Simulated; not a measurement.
# How far is PAW off for ZrSi?

```yaml
crystal:
  lattice:
    - [4.63378, 0.00000, 0.00000]
    - [-2.31689, 4.01297, 0.00000]
    - [0.00000, 0.00000, 5.29559]
  atoms:
    - { symbol: Zr, position: [0.33333, 0.66667, 0.93799] }
    - { symbol: Zr, position: [0.66667, 0.33333, 0.43799] }
    - { symbol: Si, position: [0.33333, 0.66667, 0.43801] }
    - { symbol: Si, position: [0.66667, 0.33333, 0.93801] }
```

Atoms are numbered in the order listed.

Conventional cell: a = 4.634 Å, b = 4.634 Å, c = 5.296 Å, α = 90.00°, β = 90.00°, γ = 120.00°. Zr (atom 1) is surrounded by 5 Si at 2.65 to 2.68 Å. Around Si (atom 3) lie 5 Zr at 2.65 to 2.68 Å.

The structure comes from a relaxation in the same program, started in the wurtzite type, and has space group P6_3/mmc. Whether it is a known phase or the ground state wasn't checked. The relaxation left the symmetry of that type.

All numbers are computed: DFT, PBE, PAW with the program's default frozen-core files, scalar-relativistic; DFT, PBE, all-electron PAW with datasets made for the crystal, scalar-relativistic; DFT, PBE, all-electron LAPW, scalar-relativistic.

For PAW: a Γ-centred 10×10×5 k mesh, Fermi–Dirac smearing of 0.08 eV, cutoff 420 eV, no spin polarisation. The crystal-made all-electron datasets (AE datasets) take a cutoff of 220 eV at this cell. LAPW targets a basis error of 1 meV/atom. The runs share mesh, smearing and spin set-up. Plane-wave (PAW) pressures include the program's estimate of the Pulay term.

Stress and pressure are positive in compression.

Spin–orbit coupling is left out, which moves gradients at and beside heavy atoms by some per cent and at worst by a factor of two.

In a metal, gradients converge slowly with the k mesh: the values move by tens of per cent from one mesh to another, at times in sign, so only the comparison on one mesh counts.

Levels count from the Fermi level.

```tsv
quantity	PAW	AE datasets	LAPW
pressure (GPa)	0.00	-0.01	-0.01
highest filled level at H (eV)	-0.811	-0.813	-0.813
lowest empty level at H (eV)	0.758	0.759	0.759
highest filled level at A (eV)	-1.814	-1.815	-1.815
lowest empty level at A (eV)	2.499	2.499	2.499
highest filled level at Γ (eV)	-1.292	-1.293	-1.293
lowest empty level at Γ (eV)	0.344	0.344	0.344
field gradient Vzz at Zr1 (10²¹ V/m²)	-11.88	-11.91	–
field gradient Vzz at Si3 (10²¹ V/m²)	-1.37	-1.36	–
```

PAW's pressure differs from the LAPW value by about 0.01 GPa or less. Datasets made for the crystal and LAPW share parts of one code, so their agreement isn't an independent check.

Run times: 3 timed runs behind this (inputs of 4 atoms) took 24 to 58 s of wall time each, on one thread (processor not recorded). Launch command: `dft run input.yaml --threads 1 --pin off --max-ram 3072MiB --backend cpu --events-out ev --progress --plain --runs-dir out`. The program was a development build.
